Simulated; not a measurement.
# YOF: the band gap up the ladder of functionals

The task here is to estimate one member of a computed series from the others.

Code: an electronic-structure code. PAW datasets, plane waves. The cell comes from a prototype generator: it can be a known phase or a hypothetical one. Spin polarisation is off.

## Starting point

The cell was relaxed beforehand with r2SCAN.

It is tetragonal, P4/nmm (No. 129); a = 3.866 Å, c = 5.495 Å in the conventional setting, 13.69 Å³ an atom. O has 4 Y at 2.22 Å; Y has 1 F at 2.21 Å and 4 O at 2.22 Å; F has 1 Y at 2.21 Å.

As a file:

Space group P4/nmm:1 (No. 129). a = 3.866 Å, b = 3.866 Å, c = 5.495 Å, α = 90.00°, β = 90.00°, γ = 90.00°
| atom | site | symmetry | x | y | z |
| --- | --- | --- | --- | --- | --- |
| O | 2a | -4m2 | 0.5000 | 0.5000 | 0.0000 |
| Y | 2c | 4mm | 0.5000 | 0.0000 | 0.8029 |
| F | 2c | 4mm | 0.5000 | 0.0000 | 0.4012 |

The first run:

Input file input.yaml:

```yaml
crystal:
  lattice:
    - [3.8659754526, 0.0, 0.0]
    - [0.0, 3.8659754526, 0.0]
    - [0.0, 0.0, 5.4952158659]
  atoms:
    - { symbol: O, position: [0.5, 0.5, 0.0] }
    - { symbol: O, position: [0.0, 0.0, 0.0] }
    - { symbol: "Y", position: [0.5, 0.0, 0.8029226463] }
    - { symbol: "Y", position: [0.0, 0.5, 0.1970773537] }
    - { symbol: F, position: [0.5, 0.0, 0.4011748608] }
    - { symbol: F, position: [0.0, 0.5, 0.5988251392] }
kpoints:
  mp_grid: { grid: [6, 6, 6] }
  band_path:
    path:
      - [[0.0, 0.0, 0.0], [2.239465120197e-51, 0.5, 7.85265080769e-35], [0.5, 0.5, 8.643939755044e-35], [0.0, 0.0, 0.0], [1.525625610367e-52, -8.058345311949e-52, 0.5], [1.854097422368e-51, 0.5, 0.5], [0.5, 0.5, 0.5], [1.525625610367e-52, -8.058345311949e-52, 0.5]]
      - [[2.239465120197e-51, 0.5, 7.85265080769e-35], [1.854097422368e-51, 0.5, 0.5]]
      - [[0.5, 0.5, 8.643939755044e-35], [0.5, 0.5, 0.5]]
    npoints: 10
hamiltonian:
  xc: pbe
scf:
  occupations: { method: fermi_dirac, width: 0.02 }
  n_extra_bands: 5
output:
  forces: true
  stress: true
  eigenvalues: true
  write_density: true
  write_potential: true
  elf: true
  volumetric_format: npy
```

Started as:

```
dft run input.yaml --threads 2 --pin off --max-ram 20275MiB --backend cpu --events-out ev --progress --plain --runs-dir out
```

Steps of the session up to this table: PBE bands along the symmetry lines; r2SCAN at the same geometry; HSE06 at the same geometry; Single point with PBE+SOC; Single point with PBE0; LDA at the same geometry; DDH-PBE0; Single point with Hartree-Fock.

One table of the session follows, with a row left open; its other results are not shown here.

```
       level  gap (eV)
         PBE      4.93
      r2SCAN      5.46
       HSE06      6.45
     PBE+SOC      4.93
        PBE0      7.17
         LDA         ?
    DDH-PBE0      7.60
Hartree-Fock     14.42
```

Q: Estimate the row for LDA from the others.

As computed: gap (eV): 4.60. In the column «gap (eV)» it is the lowest.

Meshes: PBE 6×6×6, r2SCAN 6×6×6, HSE06 4×4×4, PBE+SOC 6×6×6, PBE0 4×4×4, LDA 6×6×6, DDH-PBE0 4×4×4, Hartree-Fock 4×4×4

In words: LDA gives the least gap, 4.60 eV, and Hartree-Fock the largest, 14.42 eV. PBE reaches 76 % of the HSE06 value, and r2SCAN 85 %. PBE0 lies 0.73 eV above HSE06, which differs from it by screening the long-range exchange.

To keep in mind: Warnings in the runs' records: stress exchange threshold loose, stress scf threshold loose.

Timing: 8 timed runs behind this (inputs of 6 atoms) needed 2.3 s to 2.9 min of wall time each (median 30 s), on 2 threads of AMD EPYC 7R13 (Zen 3), plus one NVIDIA H100 GPU for 5 of the runs. Among them: LDA single point, 2.3 s on 2 threads; PBE band structure, 3.6 s on 2 threads; r2SCAN single point, 5.4 s on 2 threads; HSE06 single point, 20 s on one NVIDIA H100 GPU, with 2 threads; PBE0 single point, 98 s on one NVIDIA H100 GPU, with 2 threads. Each time covers all that its run computed. The hosts were shared with other jobs. The program was a development build.
